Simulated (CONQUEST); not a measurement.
**CuO under changes of volume**

One of the cells (9.643 Å³/atom); the others are scaled copies at fixed shape and fractional positions:

```xyz
4
Lattice="2.7681 0.0000 0.0000 0.0000 2.8363 0.0000 0.0000 0.0000 4.9127" Properties=species:S:1:pos:R:3 pbc="T T T"
Cu    0.0000    0.0000    0.0000
Cu    0.0000    1.4182    2.4563
O     1.3841    0.0000    3.2751
O     1.3841    1.4182    0.8188
```

Measurements of this composition are mostly on another form, of space group No. 15.

* Program: CONQUEST 1.3
* Functional: PBEsol
* Potentials or basis: PseudoDojo NC PBEsol, DZP, grid of 32 × 32 × 60 points
* k mesh: 10 × 9 × 6
* Occupations: fermi-dirac, width 0.05 eV
* Spin: no spin polarisation

```csv
volume (Å³/atom),energy over the lowest point (meV/atom),pressure (GPa),largest force (eV/Å)
9.064,?,?,?
9.257,0.00,-1.1,0.006
9.450,4.16,-5.3,0.005
9.643,12.73,-8.6,0.006
9.836,24.64,-11.0,0.006
10.028,39.35,-13.4,0.001
10.221,56.96,-15.6,0.004
```

Q: What does the run at 9.064 Å³/atom give?

A: Energy over the lowest point 1.36 meV/atom; pressure 3.1 GPa; largest force 0.002 eV/Å.

Worked out: A Birch-Murnaghan fit of order 3 (a polynomial in V^(-2/3)) to the other rows has its minimum at 9.18 Å³/atom, just outside them, with B0 = V·E''(V) = 202 GPa and B' = 6.2 at fixed shape and positions, which overstates the stiffness. It gives 0.50 meV/atom at 9.064 Å³/atom, against the run's 1.36, and -dE/dV = 2.6 GPa, against 3.1.

Energies are extrapolated to zero smearing.

Caveats: the basis of atomic orbitals isn't converged, which shifts pressures, moduli and gaps; the run has no spin polarisation.

Cost: 7 timed runs behind this (PBEsol equation of state) needed 96 s to 1.7 min of wall time each (median 97 s), on one thread of AMD EPYC 9R45 (Zen 5). Launch command: `OMP_NUM_THREADS=1 Conquest`. The hosts were shared with other jobs.
